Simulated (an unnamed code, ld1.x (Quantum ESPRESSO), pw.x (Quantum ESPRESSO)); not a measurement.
## Equation-of-state test of one TM potential (osmium (Os))

ld1.x (Quantum ESPRESSO) 7.5 input, shortened:

```
&input
   title='Os', zed=76., rel=1, dft='PBESOL', iswitch=3,
   config='[Xe] 4f14 5d6 6s2 6p0'
 /
 &inputp
   pseudotype=2, tm=.true., lloc=0,
   nlcc=.true., new_core_ps=.true.
 /
3
6P  2  1   0.00   0.00  2.70  2.70  0.0
5D  3  2   6.00   0.00  1.95  1.95  0.0
6S  1  0   2.00   0.00  1.85  1.85  0.0
 &test
   configts(1)='5d6 6s2 6p0'
 /
```

Atomic tests: cutoffs needed: 40 Ry and 70 Ry (the cutoffs (Ry, on a coarse ladder) from which the occupation-weighted sum of valence levels, in a spherical-Bessel basis at the reference potential, stays within 10 and 1 mRy of its value at 400 Ry); ghost test: no extra level below or beside the all-electron valence levels (p, d, s, f tested) (spherical-Bessel basis up to 400 Ry, 20 bohr box); largest excitation error: -170 meV (all-electron minus pseudo) for 5d5 6s0 6p0, out of 7 test configurations.

Crystal test: bcc Os in pw.x 7.5, no spin, 15³ k-points, Fermi–Dirac smearing 0.01 Ry, cutoffs 85/340 Ry. The reference is all-electron LAPW (unnamed code) with the same functional, mesh and smearing; V0 and B0 come from Birch–Murnaghan fits to the pressures at five volumes. Errors are pseudo minus all-electron; Δ is the rms difference of the E(V) curves that follow from these fits, minima aligned, over ±6 % about the mean V0. Mesh and smearing are coarse, so the numbers serve the comparison and aren't converged zero-temperature values; the lattice is a test structure that the element need not adopt.

All-electron: a0 = 3.063 Å (V0 = 14.37 Å³/atom), B0 = 379.8 GPa.

Question: How far does the potential miss the all-electron equation of state?

Answer: mean pressure error (GPa): +9.38; a0 (Å): 3.087; a0 error (%): +0.78; B0 error (%): -1.4; Δ (meV/atom): 28.0. The largest radius (2.70 bohr) exceeds half the bond length (2.51 bohr), so the spheres overlap, which is one possible source of error among others. This is a poor potential for the solid.

```csv
V (Å³/atom),P all-electron (GPa),P pseudo (GPa)
13.631,22.64,34.10
13.989,10.78,21.06
14.348,0.50,9.75
14.707,-8.41,-0.07
15.065,-16.11,-8.57
```

Question: At the middle volume, how do free energy and pressure move when the wave cutoff is lowered (ecutrho kept at four times it)?

Answer:

| cutoff (Ry) | shift of F (meV/atom) | shift of P (GPa) |
| --- | --- | --- |
| 38 | +52.0 | -3.56 |
| 51 | +19.3 | -0.01 |
| 68 | +2.5 | -0.13 |

The run at the middle volume (120 k-points, 7 iterations) took about 16 s on one core of a shared host (Neoverse-V2, 96 threads, 742 GiB, load 58).
